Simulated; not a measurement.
An input:

```yaml
crystal:
  lattice:
    - [0.0, 2.1385391663, 2.1385391663]
    - [2.1385391663, 0.0, 2.1385391663]
    - [2.1385391663, 2.1385391663, 0.0]
  atoms:
    - { symbol: Ge, position: [0.0, 0.0, 0.0] }
hamiltonian:
  xc: lda
  pseudopotentials:
    kind: paw
    paw:
      Ge: "pseudopotentials/Ge.paw"
basis:
  ecutwfc: 420
  fft_grid_basis: typed
kpoints:
  mp_grid: { grid: [15, 15, 15], shift: [0, 0, 0] }
magnetization:
  spin_polarized: false
scf:
  occupations: { method: fermi_dirac, width: 0.1 }
  lower_state_search: "off"
output:
  stress: true
```

Terminal output

```
Warning: the record states the generating functional pbe (its physics header spells it `PBE`), which answers neither for hamiltonian.xc's functional nor for the lda family's — results may be inconsistent (PPs are generated against a specific XC)
Engine: dft, x86_64-unknown-linux-gnu
Pseudopotentials: kind: paw
Pseudopotential: Ge, paw, valence charge 14, recommended cutoff 420 eV (normal) 
Functional definition: SPW92
  exchange = slater_x
  correlation = pw_c
Crystal: 1 atoms, lattice volume = 19.561 Å³
Basis set: ecut = 420 eV, 387 PW (Γ)
Bands: 11, of which v1, the nominal top of the filled ones, is band 7 counted from 1 (6 counted from 0)
Symmetry: 48 space group operations
Space group: Fm-3m (ITA 225), of the structure as read, at distance tolerance 2.7e-5 Å
k-points: 120 of 3375
Non-local potential: Ge, projectors of the file, l = 0: 2, l = 1: 2, l = 2: 3, l = 3: 1
PAW form: soft (Blöchl's): semilocal exchange-correlation on the pseudo side does not see the compensation charge
PAW frozen core: Ge, regenerated for the run's functional, and the local potential with it (the file was generated under x = pbe(κ = 0.804, μ = 0.2195149727645171), c = pbe(β = 0.06672455060314922))
PAW one-centre angular grid: Ge, 590 points (default); XC on 64 Gauss nodes
Initial density: superposition of atomic densities (neutral atoms: chi_scale 0, normalization atom), corrected by the library's trained network
Initial wavefunctions: pseudopotential atomic-orbital guess
Functional: x = slater, c = lda
SCF iter   1: F=—  HF=-4215.395598 eV  |F-HF|=—  |Δ(HF+E_count)|=         —  Δρ=5.54e-3  dr2=3.49e-3  ethr=1.77e-3  ⟨swp⟩=5.0  Hψ=7538  notcnv=0
SCF iter   2: F=—  HF=-4215.394356 eV  |F-HF|=—  |Δ(HF+E_count)|=   1.24e-3  Δρ=3.11e-3  dr2=1.42e-3  ethr=2.50e-5  ⟨swp⟩=1.0  Hψ=2280  notcnv=0
SCF iter   3: F=—  HF=-4215.393798 eV  |F-HF|=—  |Δ(HF+E_count)|=   5.57e-4  Δρ=4.64e-4  dr2=1.72e-5  ethr=1.02e-5  ⟨swp⟩=2.0  Hψ=1531  notcnv=0
SCF iter   4: F=—  HF=-4215.393774 eV  |F-HF|=—  |Δ(HF+E_count)|=   2.42e-5  Δρ=1.47e-4  dr2=2.76e-6  ethr=1.23e-7  ⟨swp⟩=2.0  Hψ=2135  notcnv=0
SCF iter   5: F=—  HF=-4215.393772 eV  |F-HF|=—  |Δ(HF+E_count)|=   2.07e-6  Δρ=2.45e-5  dr2=1.02e-7  ethr=1.97e-8  ⟨swp⟩=2.0  Hψ=2135  notcnv=0
SCF iter   6: F=-4215.393772 eV  HF=-4215.393772 eV  |F-HF|=1.15e-8  |Δ(HF+E_count)|=   8.07e-8  Δρ=6.69e-6  dr2=7.38e-9  ethr=7.14e-10  ⟨swp⟩=4.0  Hψ=3705  notcnv=0
SCF 1 converged in 6 iterations: F = -4215.393772 eV  dr2 = 7.38e-9
SCF converged after 6 iterations
Free energy (F): -4215.393772 eV
Harris-Foulkes:  -4215.393772 eV  (|F-HF|=1.15e-8)
Internal energy: -4215.380011 eV  (E = F + TS)
E sigma→0 (E₀):  -4215.386891 eV
Entropy (-TS):   -0.013761 eV (-13.761 meV/atom)
Fermi energy:    10.356664 eV
--- Per-component energies (eV) ---
  E_band       = -124.992383
  E_kinetic    = 110.356373
  E_local      = -2161.569021  (includes V_loc(G=0)·N_el)
  E_nonlocal   = 417.395968
  E_hartree    = 941.330211
  E_xc         = -75.197219
  E_vxc        = -64.975751  (∫ρ·V_xc dr)
  E_paw        = -1936.890433  (= ΣΔE_a)
  E_vpaw       = -308.865584  (= ΣTr[D̂ρ^β])
  E_aug_tail   = 0.000204  (compensation charges beyond the density's cutoff)
  E_ewald      = -1512.714419
  E_core_change = 1.908326  (= ΣΔE_core)
  E_smearing   = -0.013761  (= −TS)
  E_closure    = 0.000000  (closes the sum)
  Σ components = -4215.393772   (vs F -4215.393772, Δ=0.00e0)
--- Stress (GPa, compression-positive) ---
       -4.668632       0.000000      -0.000000
       -0.000000      -4.668632       0.000000
        0.000000      -0.000000      -4.668632
  P = ⅓ Tr σ = -4.6686 GPa (-46.686 kbar)
```

The run behind this took 0.54 s of wall time on 2 threads (processor not recorded). The program was a development build.
